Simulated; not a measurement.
The guess for As3Se2 was proposed by analogy with related compounds (R-3m, No. 166). Its size is a guess.

```
As Se
1.0
     1.90000    1.09697    9.76667
    -1.90000    1.09697    9.76667
     0.00000   -2.19393    9.76667
As Se
3 2
Cartesian
  0.0000 0.0000 17.5800
  0.0000 0.0000 11.7200
  0.0000 0.0000 0.0000
  0.0000 0.0000 6.1530
  0.0000 0.0000 23.1470
```

These are results of DFT PBE, scalar-relativistic, plane waves, PAW, not measurements. Cutoff 420 eV, Gaussian smearing, Γ-centred meshes. Cell and atoms relax first on a coarse mesh, the cell is then made exact in the group found at 0.06 to 0.08 Å, and last on a converged mesh; the steps can't lower the symmetry of their start. No spin polarisation.

A guess keeps its type if space group and coordination stay and the shape of the cell changes little (axis ratios within about 15 %, angles within 6°); the volume may change.

Problem. Will the relaxed cell still be of the starting type?

Solution. It keeps its type. The symmetry stays R-3m (No. 166). The volume per atom shrinks by 6.0 %, from 24.4 to 23.0 Å³. The shortest distance goes from 2.75 Å (As–Se) to 2.66 Å (As–Se). The ratio c/a of the conventional cell changes by a factor of 1.00. Counting neighbours within 15 % of an atom's shortest distance, the start has As 6, Se 3 and the end As 6, Se 3.

Energies over the elements count from the elements' standard structures at the same level, with no fitted energy shifts.

Problem. At what energy does it end?

Solution. +0.08 eV/atom. It can't be a ground state, since the elements alone are lower.

The last run used a 12×12×12 mesh for its 5-atom cell and Gaussian smearing of 0.10 eV. Weakly bound directions are ill-defined at this level, which has no dispersion term. An odd number of electrons in the primitive cell allows no gap without spin; a larger cell or a magnetic state could open one. The cell is a metal run without spin; a magnetic state may lie lower. The reference forms of As and Se are held partly by dispersion forces, which this level lacks. Symmetry constrained the relaxation, so the result can be a saddle point. Another cell of the same search, in C2/m, lies 122 meV/atom lower, so this cell isn't the stable form at this level.

Run times: 3 of the runs behind this (PBE cell relaxation; inputs of 5 to 10 atoms) needed 85 s to 15 min of wall time each, on 1 to 4 threads of AMD EPYC (Zen 3). Launch command of the longest: `dft run input.yaml --threads 1 --pin off --max-ram 2560MiB --backend cpu --events-out ev --progress --plain --runs-dir out`. The hosts were shared with other jobs. The program was a development build.
